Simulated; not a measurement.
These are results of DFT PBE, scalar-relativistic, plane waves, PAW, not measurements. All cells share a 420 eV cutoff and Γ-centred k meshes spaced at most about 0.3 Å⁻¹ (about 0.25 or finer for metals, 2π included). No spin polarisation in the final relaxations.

These are static total energies at zero pressure.

Compare these two cells of Al3Ge2Ru, each relaxed at this level.

A.

```
Al Ge Ru
1.0
     4.57293    0.00000    0.00000
    -2.28647    3.96028    0.00000
     0.00000    0.00000    5.51359
Al Ge Ru
3 2 1
Direct
  0.00000 0.00000 0.50000
  0.33333 0.66667 0.00000
  0.33333 0.66667 0.50000
  0.66667 0.33333 0.24316
  0.66667 0.33333 0.75684
  0.00000 0.00000 0.00000
```

B.

```
Al Ge Ru
1.0
     5.04189    0.00000    0.00000
    -2.52095    4.36641    0.00000
     0.00000    0.00000    4.74165
Al Ge Ru
3 2 1
Direct
  0.50000 0.50000 0.00000
  0.00000 0.50000 0.00000
  0.50000 0.00000 0.00000
  0.66667 0.33333 0.50000
  0.33333 0.66667 0.50000
  0.00000 0.00000 0.50000
```

Question: Which would you expect to be lower, and how large is the difference?

Answer: A is lower, by 0.32 eV/atom. A has space group P-6m2 (No. 187), 16.6 Å³/atom and no gap on its mesh; B has space group P6/mmm (No. 191), 17.4 Å³/atom and no gap. Counting Ge atoms around Al and Ru (those within 1.25 times the shortest such distance or 1.15 times the sum of covalent radii; the shortest distance is added where it is long for a bond), A has Al 6 from 3.0 Å, Ru 6 and B has Al 4, Ru 6. The denser one is the lower, and pressure would at first widen the difference. Even the lower one lies +0.19 eV/atom against the reference forms of the elements (uncorrected), so neither is stable at this level. Both come from invented guesses. A third cell relaxed alike, in P4mm, lies 0.32 eV/atom below the lower of the two.

Cells relaxed within their symmetry can be saddle points.

Timing: 3 of the runs behind this (PBE cell relaxation; inputs of 6 atoms) needed 48 s to 2.4 min of wall time each, on one thread of Arm Neoverse V2. Launch command: `dft run input.yaml --threads 1 --pin off --max-ram 2560MiB --backend cpu --events-out ev --progress --plain --runs-dir out`. The hosts were shared, so the times are rough. The program was a development build.
